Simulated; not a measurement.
# How much does Zn in Au(111), 2x2 scatter?

How strong a scatterer is Zn in Au(111), 2x2, and does relaxation matter?

Program: an electronic-structure code. Level of theory: plane-wave DFT, PBE, PAW files; ballistic transport by layer matching (Landauer), zero bias; PAW set soft_1, in the first sound run; inputs show where later runs differ. Results are calculated unless marked as measured.

## 1. The starting structure

The cell holds 44 atoms: 43 Au and 1 Zn. Cell: a = 5.768 Å, b = 5.768 Å, c = 25.954 Å, α = 86.8°, β = 93.2°, γ = 120.0°. It derives from Au. Regions: lead, 24 atoms (24 Au); scattering region, 20 atoms (19 Au and 1 Zn). The structure is stacked along c, and the current runs across the ab planes.

## 2. Transmission at ideal sites

The defect sits in one plane of the supercell, all atoms on ideal sites; the layers about the cell's end are the lead. The mesh across the current, 12×12, is finer than the density's, because channels open and close sharply across the zone. Energies from -0.1 to 0.1 eV in steps of 0.05 eV are too few for the program's thermal sum, so it prints no conductance; for a metal the transmission near the Fermi level serves, at a fraction of the cost.

Contents of input.yaml:

```yaml
crystal:
  lattice:
    - [5.7675164607, 0.0, 0.0]
    - [-2.8837582304, 4.9948157718, 0.0]
    - [-1.4418791152, 0.8324692953, 25.9003660885]
  atoms:
    - { symbol: Au, position: [0.0075757576, 0.9924242424, 0.0454545455] }
    - { symbol: Au, position: [0.0075757576, 0.4924242424, 0.0454545455] }
    - { symbol: Au, position: [0.5075757576, 0.9924242424, 0.0454545455] }
    - { symbol: Au, position: [0.5075757576, 0.4924242424, 0.0454545455] }
    - { symbol: Au, position: [0.1893939394, 0.3106060606, 0.1363636364] }
    - { symbol: Au, position: [0.1893939394, 0.8106060606, 0.1363636364] }
    - { symbol: Au, position: [0.6893939394, 0.3106060606, 0.1363636364] }
    - { symbol: Au, position: [0.6893939394, 0.8106060606, 0.1363636364] }
    - { symbol: Au, position: [0.3712121212, 0.1287878788, 0.2272727273] }
    - { symbol: Au, position: [0.3712121212, 0.6287878788, 0.2272727273] }
    - { symbol: Au, position: [0.8712121212, 0.1287878788, 0.2272727273] }
    - { symbol: Au, position: [0.8712121212, 0.6287878788, 0.2272727273] }
    - { symbol: Au, position: [0.053030303, 0.946969697, 0.3181818182] }
    - { symbol: Au, position: [0.053030303, 0.446969697, 0.3181818182] }
    - { symbol: Au, position: [0.553030303, 0.946969697, 0.3181818182] }
    - { symbol: Au, position: [0.553030303, 0.446969697, 0.3181818182] }
    - { symbol: Au, position: [0.2348484848, 0.2651515152, 0.4090909091] }
    - { symbol: Au, position: [0.2348484848, 0.7651515152, 0.4090909091] }
    - { symbol: Au, position: [0.7348484848, 0.2651515152, 0.4090909091] }
    - { symbol: Au, position: [0.7348484848, 0.7651515152, 0.4090909091] }
    - { symbol: Zn, position: [0.4166666667, 0.0833333333, 0.5] }
    - { symbol: Au, position: [0.4166666667, 0.5833333333, 0.5] }
    - { symbol: Au, position: [0.9166666667, 0.0833333333, 0.5] }
    - { symbol: Au, position: [0.9166666667, 0.5833333333, 0.5] }
    - { symbol: Au, position: [0.0984848485, 0.9015151515, 0.5909090909] }
    - { symbol: Au, position: [0.0984848485, 0.4015151515, 0.5909090909] }
    - { symbol: Au, position: [0.5984848485, 0.9015151515, 0.5909090909] }
    - { symbol: Au, position: [0.5984848485, 0.4015151515, 0.5909090909] }
    - { symbol: Au, position: [0.2803030303, 0.2196969697, 0.6818181818] }
    - { symbol: Au, position: [0.2803030303, 0.7196969697, 0.6818181818] }
    - { symbol: Au, position: [0.7803030303, 0.2196969697, 0.6818181818] }
    - { symbol: Au, position: [0.7803030303, 0.7196969697, 0.6818181818] }
    - { symbol: Au, position: [0.4621212121, 0.0378787879, 0.7727272727] }
    - { symbol: Au, position: [0.4621212121, 0.5378787879, 0.7727272727] }
    - { symbol: Au, position: [0.9621212121, 0.0378787879, 0.7727272727] }
    - { symbol: Au, position: [0.9621212121, 0.5378787879, 0.7727272727] }
    - { symbol: Au, position: [0.1439393939, 0.8560606061, 0.8636363636] }
    - { symbol: Au, position: [0.1439393939, 0.3560606061, 0.8636363636] }
    - { symbol: Au, position: [0.6439393939, 0.8560606061, 0.8636363636] }
    - { symbol: Au, position: [0.6439393939, 0.3560606061, 0.8636363636] }
    - { symbol: Au, position: [0.3257575758, 0.1742424242, 0.9545454545] }
    - { symbol: Au, position: [0.3257575758, 0.6742424242, 0.9545454545] }
    - { symbol: Au, position: [0.8257575758, 0.1742424242, 0.9545454545] }
    - { symbol: Au, position: [0.8257575758, 0.6742424242, 0.9545454545] }
kpoints:
  mp_grid: { grid: [5, 5, 1] }
hamiltonian:
  xc: pbe
  pseudopotentials: { kind: paw, paw: { folder: soft_1 } }
scf:
  occupations: { method: fermi_dirac, width: 0.1 }
output:
  transmission: { leads: [[0, 4]], kmesh: [12, 12], e_range: [-0.1, 0.1], de: 0.05 }
  write_potential: true
  write_density: true
  volumetric_format: npy
  elf: true
```

Command:

```bash
> dft run input.yaml --threads 4 --pin off --max-ram 15360MiB --backend cpu --events-out ev --progress --plain --runs-dir out
```

Numbers of over 12 decimals in the logs are rounded to 6 here.

Output:

```text
Engine: dft, aarch64-unknown-linux-gnu
Pseudopotentials: kind: paw
Pseudopotential: Au, paw, valence charge 19, recommended cutoff 420 eV (normal), soft_1/Au.paw
Pseudopotential: Zn, paw, valence charge 12, recommended cutoff 420 eV (normal), soft_1/Zn.paw
Functional definition: PBE
  parameter kappa = 0.804
  parameter beta = 0.066725
  exchange = pbe_x(kappa = kappa, mu = beta*pi^2/3)
  correlation = pbe_c(beta = beta)
Crystal: 44 atoms, lattice volume = 746.130 Å³
Basis set: ecut = 420 eV, 14649 PW (Γ)
Bands: 498, of which v1, the nominal top of the filled ones, is band 415 counted from 1 (414 counted from 0)
Symmetry: 4 space group operations
Space group: C2/m (ITA 12), of the structure as read, at distance tolerance 9.1e-5 Å
k-points: 9 of 25
Non-local potential: Au, projectors of the file, l = 0: 3, l = 1: 2, l = 2: 2, l = 3: 1
Non-local potential: Zn, projectors of the file, l = 0: 2, l = 1: 2, l = 2: 3, l = 3: 1
PAW form: soft (Blöchl's): semilocal exchange-correlation on the pseudo side does not see the compensation charge
PAW one-centre angular grid: Au, 590 points (default); XC on 64 Gauss nodes
PAW one-centre angular grid: Zn, 590 points (default); XC on 64 Gauss nodes
Initial density: superposition of atomic densities (chi_scale 0.1, normalization cell, long waves of neutral atoms (reshape's long-wave potential 2.63 eV rms, cloud 2.58 Å wide))
Initial wavefunctions: pseudopotential atomic-orbital guess
Functional: x = pbe(κ = 0.804, μ = 0.219515), c = pbe(β = 0.066725)
SCF iter   1: F=—  HF=-568834.552010 eV  |F-HF|=—  |Δ(HF+E_count)|=         —  Δρ=7.50e-2  dr2=5.24e1  ethr=3.10e-3  ⟨swp⟩=5.2  Hψ=15726  notcnv=0  defer=68
preconditioner: auto → Kerker (q_TF=auto, 2.777 Å⁻¹)  [metal: Δε(μ)=0.049 eV  Ē_g=10.225 eV  σ=0.100 eV  W_gap=0.12  n_scr=292 (ndim 8)  ℏωp=29.9 eV  f_vac=0.000  D(μ)=17.84/eV (n_scr^D=96)]
SCF iter   2: F=—  HF=-568823.212581 eV  |F-HF|=—  |Δ(HF+E_count)|=    1.13e1  Δρ=3.24e-2  dr2=1.16e1  ethr=3.10e-3  ⟨swp⟩=2.1  Hψ=7569  notcnv=0  defer=518
SCF iter   3: F=—  HF=-568820.519488 eV  |F-HF|=—  |Δ(HF+E_count)|=    2.69e0  Δρ=1.08e-2  dr2=1.47e0  ethr=1.40e-3  ⟨swp⟩=2.0  Hψ=6371  notcnv=0  defer=518
SCF iter   4: F=—  HF=-568820.417142 eV  |F-HF|=—  |Δ(HF+E_count)|=   1.02e-1  Δρ=7.73e-3  dr2=3.84e-1  ethr=1.77e-4  ⟨swp⟩=2.0  Hψ=7521  notcnv=0  defer=535
SCF iter   5: F=—  HF=-568820.375580 eV  |F-HF|=—  |Δ(HF+E_count)|=   4.16e-2  Δρ=1.54e-3  dr2=7.96e-2  ethr=4.63e-5  ⟨swp⟩=2.0  Hψ=7208  notcnv=0  defer=535
SCF iter   6: F=—  HF=-568820.368273 eV  |F-HF|=—  |Δ(HF+E_count)|=   7.31e-3  Δρ=4.90e-4  dr2=1.13e-2  ethr=9.60e-6  ⟨swp⟩=2.0  Hψ=5708  notcnv=0  defer=535
SCF iter   7: F=—  HF=-568820.367953 eV  |F-HF|=—  |Δ(HF+E_count)|=   3.20e-4  Δρ=4.09e-4  dr2=6.33e-3  ethr=1.36e-6  ⟨swp⟩=2.1  Hψ=6075  notcnv=0  defer=535
SCF iter   8: F=—  HF=-568820.367718 eV  |F-HF|=—  |Δ(HF+E_count)|=   2.34e-4  Δρ=1.76e-4  dr2=9.69e-4  ethr=7.63e-7  ⟨swp⟩=1.6  Hψ=4410  notcnv=0  defer=535
SCF iter   9: F=—  HF=-568820.367627 eV  |F-HF|=—  |Δ(HF+E_count)|=   9.10e-5  Δρ=6.03e-5  dr2=1.68e-4  ethr=1.17e-7  ⟨swp⟩=2.0  Hψ=5602  notcnv=0  defer=535
SCF iter  10: F=—  HF=-568820.367653 eV  |F-HF|=—  |Δ(HF+E_count)|=   2.56e-5  Δρ=2.47e-5  dr2=2.74e-5  ethr=2.03e-8  ⟨swp⟩=2.0  Hψ=5514  notcnv=0  defer=535
SCF iter  11: F=—  HF=-568820.368526 eV  |F-HF|=—  |Δ(HF+E_count)|=   8.73e-4  Δρ=1.13e-5  dr2=3.72e-6  ethr=3.31e-9  ⟨swp⟩=2.0  Hψ=5118  notcnv=0  defer=535
SCF iter  12: F=—  HF=-568820.368526 eV  |F-HF|=—  |Δ(HF+E_count)|=   1.01e-7  Δρ=4.03e-6  dr2=9.67e-7  ethr=4.49e-10  ⟨swp⟩=2.0  Hψ=4442  notcnv=0  defer=535
SCF iter  13: F=-568820.368526 eV  HF=-568820.368526 eV  |F-HF|=8.64e-8  |Δ(HF+E_count)|=   2.61e-8  Δρ=1.40e-6  dr2=9.72e-8  ethr=1.21e-11  ⟨swp⟩=9.7  Hψ=19394  notcnv=0
SCF 1 converged in 13 iterations: F = -568820.368526 eV  dr2 = 9.72e-8
  greatest PAW one-centre occupation: 1.000 electrons in one spin orbital (limit 2), on the Au atom at site 22 (counted from 0), in its partial waves of l = 0
transmission: 163 of 1591 steps passed
transmission: 319 of 1591 steps passed
[...]
transmission: 1591 of 1591 steps passed
SCF converged after 13 iterations
Free energy (F): -568820.368526 eV
Harris-Foulkes:  -568820.368526 eV  (|F-HF|=8.64e-8)
Internal energy: -568819.837603 eV  (E = F + TS)
E sigma→0 (E₀):  -568820.103064 eV
Entropy (-TS):   -0.530924 eV (-12.066 meV/atom)
Fermi energy:    20.446823 eV
--- Per-component energies (eV) ---
  E_band       = -8904.905938
  E_kinetic    = 25015.667580
  E_local      = -75457.346168  (includes V_loc(G=0)·N_el)
  E_nonlocal   = 5033.712444
  E_hartree    = 32631.528796
  E_xc         = -9347.170676
  E_vxc        = -11309.670745  (∫ρ·V_xc dr)
  E_paw        = -420355.426887  (= ΣΔE_a)
  E_vpaw       = -17450.422527  (= ΣTr[D̂ρ^β])
  E_aug_tail   = 0.073193  (compensation charges beyond the density's cutoff)
  E_ewald      = -126340.875885
  E_smearing   = -0.530924  (= −TS)
  E_closure    = -0.000000  (closes the sum)
  Σ components = -568820.368526   (vs F -568820.368526, Δ=0.00e0)
--- Band table (eV; the first three rows and the last of 9) ---
  k-point 0: bands = [... 411 lower, 20.6996, 20.8127, 20.9685, 21.1143, 21.1323, 21.1767, 21.2762, 21.3264, ... 79 higher]
  k-point 1: bands = [... 411 lower, 20.1980, 20.2921, 20.3127, 20.4100, 20.4839, 20.5132, 20.5662, 20.6109, ... 79 higher]
  k-point 2: bands = [... 411 lower, 20.2058, 20.2383, 20.2985, 20.4105, 20.4599, 20.7230, 20.7609, 20.8694, ... 79 higher]
  k-point 8: bands = [... 411 lower, 20.1902, 20.2351, 20.2638, 20.2719, 20.5257, 20.5688, 20.6249, 20.6318, ... 79 higher]
--- Transmission ---
  basis      : 253 plane waves across, 37 finite elements along
  points     : 43, standing for a mesh of 12 x 12
  energies   : 5 from -0.100000 to 0.100000 eV about the Fermi level, 0.050000 eV apart; the leads are filled to 0.000000 eV, and channels, transmission and decay are at 0.000000 eV
  crystal 0  : Au4, at the sites [0, 4], period 2.3546 Å, over 23.55 Å; its Hamiltonian steps by up to 5.4 meV
    offset         : up to 0.0000 Å between an atom of the period and one for which it stands
    channels       : 3.229167e0 a spin
    conductance    : none, the energies end too early or step too widely for 300 K: set another output.transmission.e_range or a lower de, or, where they end at an eighth of basis.ecutwfc, a higher one
  junction   : crystal 0 to crystal 0, 0.70 to 24.24 Å
    transmission   : 3.044133e0 a spin
    conductance    : none, the energies end too early or step too widely for 300 K: set another output.transmission.e_range or a lower de, or, where they end at an eighth of basis.ecutwfc, a higher one
```

Elapsed: 9.1 min, on 4 threads of Arm Neoverse V1, shared host; peak memory 6.4 GiB.

The column dr2 measures how far the density is from self-consistency, as an energy; F and HF (Harris–Foulkes) agree once it is small.

This run has no spin polarisation although its electron count is odd.

Numbers from this step:

| Property | Result |
| --- | --- |
| free energy | -568820.3685 eV |
| energy at zero smearing | -568820.1031 eV |
| Fermi energy | 20.45 eV |
| cell area | 28.81 Å² |
| transmission per spin nearest the Fermi level | 3.044 |
| open channels per spin nearest the Fermi level | 3.229 |
| step of the lead's potential | 5.4 meV |

Per spin. The transmission, zone mean by energy, zero at the Fermi level:

```tsv
energy (eV)	transmission, zone mean
-0.1000	3.00
-0.0500	3.03
0.0000	3.04
0.0500	3.04
0.1000	3.00
```

Per spin. The open channels, zone mean, lead by energy, zero at the Fermi level:

```tsv
energy (eV)	open channels, zone mean, lead
-0.1000	3.19
-0.0500	3.19
0.0000	3.23
0.0500	3.19
0.1000	3.12
```

Transmission over k1 and k2. At 0.0000 eV from the Fermi level.

Ten even steps from '_' (2.29) to '@' (3.77):
```
--@@========@@--========
====@@======@@==========
======@@====@@==========
========@@--@@==========
--======--------======--
@@@@@@@@@@--__--@@@@@@@@
----======--------======
============@@--@@======
============@@====@@====
============@@======@@==
--========--@@========@@
@@--======--@@--======--
```
Columns: k1 (b1) from -0.5 to 0.417; rows upwards: k2 (b2) from -0.5 to 0.417.

Open channels over k1 and k2. At 0.0000 eV from the Fermi level.

Ten even steps from '_' (3.00) to '@' (4.00):
```
__@@________@@__________
____@@______@@__________
______@@____@@__________
________@@__@@__________
__________@@@@__________
@@@@@@@@@@@@__@@@@@@@@@@
____________@@@@________
____________@@__@@______
____________@@____@@____
____________@@______@@__
____________@@________@@
@@__________@@__________
```
Columns: k1 (b1) from -0.5 to 0.417; rows upwards: k2 (b2) from -0.5 to 0.417.

Electrostatic potential energy in the ca plane at fractional y = 0.083, with atoms of Zn and Au within 0.2 Å of it. With pseudopotentials it is smooth inside the atoms' cores, unlike the true potential.

Values in eV, 8 rows by 16 columns, each cell a mean:
```
 21  -1 -19  17  20  23  22  22  -5 -26  13  22  23  21  20   3
 21  -5 -20  17  17  22  20  20   7  -8  19  15  20   8   5  19
 21  17  12  17  -8  15  11  12  21  19  21   6  17   2   0  19
 20  19  14  17  -3  17  16  17  14  -3  20  18  22  19  18   4
 21  -1 -18  17  19  22  22  22  -2 -25  16  22  23  21  20   3
 21  -5 -20  17  17  22  20  20  11  -4  20  15  20   8   5  19
 21  17  12  17  -8  15  11  12  21  19  21   6  17   2   0  19
 20  20  15  17  -4  17  16  17  11  -7  18  18  22  19  18   5
```
Columns run along c (16.0 Å, from fractional 0.15 to 0.76 of the cell; values clipped at the 3rd and 97th percentile), rows up along a (5.8 Å). Atoms in or near the plane, at fractional coordinates: Zn at (0.50, 0.42), Au at (0.50, 0.92).

Valence density in the ca plane at fractional y = 0.083, with atoms of Zn and Au within 0.2 Å of it. It is the smooth field of the valence electrons, not physical close to the nuclei.

Ten steps, logarithmic in the rise over the least value, from '0' (0 e/Å³) to '9' (30 e/Å³), each cell a mean:
```
00014564210111000000001478752000000000000136
00125776310000000000001578752000000001111124
00135776310010000001001356531011110012332111
00024664211222100112100123210012211124542100
10001221112444211133210001000123321124542101
10000110012454211233210000000012210013331112
10000111012443200122100022210011100001110125
10012443111222100011000257620000000000000136
00025675310000000000000279830000000000000125
00136776310000000000000257620001100001221113
00025775210111000011100122200012210013442101
00013443101333100122210000000023321124553100
10001111012454211233210000000123321123442101
10000010012454210122110123210012210012221014
10001222111332100111101356531001000000100135
```
Columns run along c (16.0 Å, from fractional 0.15 to 0.76 of the cell), rows up along a (5.8 Å). Atoms in or near the plane, at fractional coordinates: Zn at (0.50, 0.42), Au at (0.50, 0.92).

ELF in the ca plane at fractional y = 0.083, with atoms of Zn and Au within 0.2 Å of it. It is the smooth field of the valence electrons, not physical close to the nuclei.

Ten even steps from '0' (0.00) to '9' (0.73), each cell a mean:
```
22235666422333211222223689864222221112222346
22246887532222211222223689863222222123332235
22346887532222212222223567653233332234543233
22235665423344322333322345432234432245664322
22223443224565432345432233322345543345664323
32222222234666432345432222222334432234543234
32222333224565422334332211122333322223332246
22234555323343322223332100012222221122222346
22246776432222211222232100012222221122222246
22346897532222211222232100012333322223443234
22246776432333222233332211122334432235654323
22235654323455322344432222222345543345665322
32223333224666432345432233322345433245654323
32222222234665432344332345432233332234443235
32223443323454322333323467653222222122222346
```
Columns run along c (16.0 Å, from fractional 0.15 to 0.76 of the cell), rows up along a (5.8 Å). Atoms in or near the plane, at fractional coordinates: Zn at (0.50, 0.42), Au at (0.50, 0.92).

Over the solved energies the transmission per spin lies between 3.00 and 3.04, out of 3.18 channels of the lead on average (up to 3.23).

## 3. Resistance at ideal sites

This step: plane-wave DFT, PBE, PAW files; ballistic transport by layer matching (Landauer), zero bias; area resistance of the defect plane and resistivity an atomic per cent; PAW set soft_1.

This step gave:

```
area resistance                                                                                 : 0.06279 fΩ m²
T over the leads' mean channel count                                                            : 0.9487
resistivity per at.% scaled from this dense plane, with the factor 3/4 for isotropic scattering : 0.8000 µΩ cm
```

Averaged over the energies near the Fermi level, 94.9 % of the channels pass, which makes 0.0628 fΩ m².

By hand, with T and the leads' channels N averaged over the energies near the Fermi level: RA = A (h/2e²)(1/T − 1/N) = 28.81×10⁻²⁰ m² × 12 906 Ω × (1/3.037 − 1/3.201) = 0.0628 fΩ m². Per atomic per cent: RA × A / V_atom × 0.01 × 3/4 = 0.800 µΩ cm, with the host's V_atom = 16.96 Å³.

(Continued in part 2 of 3.)

[Logs are printed without paths, hosts, clocks, repeated set-up lines and the standing remarks that a program may print on its own settings, such as how far it seeks lower states.]

[Hosts, paths, dates, database ids (printed as entryN), source tags and the programs' standing remarks are cut or masked in the printed files.]
